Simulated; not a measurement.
Level of theory: DFT PBE, scalar-relativistic, plane waves, PAW. Cutoff 420 eV, Γ-centred meshes of about 0.25 Å⁻¹ or finer for metals and 0.3 Å⁻¹ for insulators (2π included), Gaussian smearing. No spin polarisation.

These are static total energies at zero pressure.

Two forms of ZrTa2N4 were relaxed alike.

A.

Space group Fd-3m:1 (No. 227). a = 8.912 Å, b = 8.912 Å, c = 8.912 Å, α = 90.00°, β = 90.00°, γ = 90.00°
```json
{"atom": "Zr", "site": "8a", "symmetry": "-43m", "x": "0.5000", "y": "0.0000", "z": "0.5000"}
{"atom": "Ta", "site": "16d", "symmetry": ".-3m", "x": "0.3750", "y": "0.8750", "z": "0.1250"}
{"atom": "N", "site": "32e", "symmetry": ".3m", "x": "0.1345", "y": "0.8655", "z": "0.1345"}
```

B.

Space group C2/m (No. 12). a = 11.670 Å, b = 3.139 Å, c = 5.327 Å, α = 90.00°, β = 116.61°, γ = 90.00°
| atom | site | symmetry | x | y | z |
| --- | --- | --- | --- | --- | --- |
| Zr | 2a | 2/m | 0.0000 | 0.0000 | 0.0000 |
| Ta | 4i | m | 0.2800 | 0.0000 | 0.2795 |
| N | 4i | m | 0.3647 | 0.5000 | 0.5460 |
| N | 4i | m | 0.3581 | 0.0000 | 0.9991 |

**Question.** Which form is favoured at zero pressure, and by what margin per atom?

**Answer.** They are level within the accuracy (5 meV/atom apart, with A the lower in these runs). A has the spinel type, space group Fd-3m (No. 227), 12.6 Å³/atom and no gap on its mesh; B has space group C2/m (No. 12), 12.5 Å³/atom and no gap. Counting N atoms around Ta and Zr (those within 1.25 times the shortest such distance or 1.15 times the sum of covalent radii, 1.27 where that leaves under three; a plus sign parts nearer from farther groups), A has Zr 4, Ta 6 and B has Zr 6, Ta 3+3. In A, Zr has 4 N at 2.08 Å and 12 Ta at 3.69 Å; around Ta lie 6 N at 2.15 Å, 6 Ta at 3.15 Å, 6 Zr at 3.69 Å, 2 N at 3.71 Å and 6 N at 3.91 Å; N is surrounded by 1 Zr at 2.08 Å and 3 Ta at 2.15 Å. In B, Zr has 6 N at 2.22–2.28 Å, 2 Ta at 2.92 Å and 2 Zr at 3.14 Å; Ta is surrounded by 3 N at 2.05–2.07 Å, 3 N at 2.26 Å and 1 Zr at 2.92 Å; N on its first site is surrounded by 2 Ta at 2.05 Å, 1 Zr at 2.22 Å and 1 Ta at 2.26 Å; 1 more site not described. Both come from trial cells of a structure search, whose lowest cell (P2/m, 12.3 Å³/atom) lies 69 meV/atom below the lower of the two.

For metals, differences of a few meV/atom aren't resolved. Spin–orbit coupling, which can matter for Ta, is left out. Trial moments fell under 0.15 μB along the way in Fd-3m and C2/m; another start might hold them. Cells relaxed within their symmetry can be saddle points. Some candidate types were left out of the draw beforehand, so a known form may be missing.

Wall times with 7 to 14 atoms in the input, where recorded: PBE single point (4 runs), 11 s each; PBE cell relaxation (3 runs), 24 to 71 s each. They ran on one thread of AMD EPYC 9R45 (Zen 5). Launch command: `dft run input.yaml --threads 1 --pin off --max-ram 2560MiB --backend cpu --events-out ev --progress --plain --runs-dir out`. The times give a sense of scale, and aren't a controlled comparison. The hosts were shared with other jobs. The program was a development build.
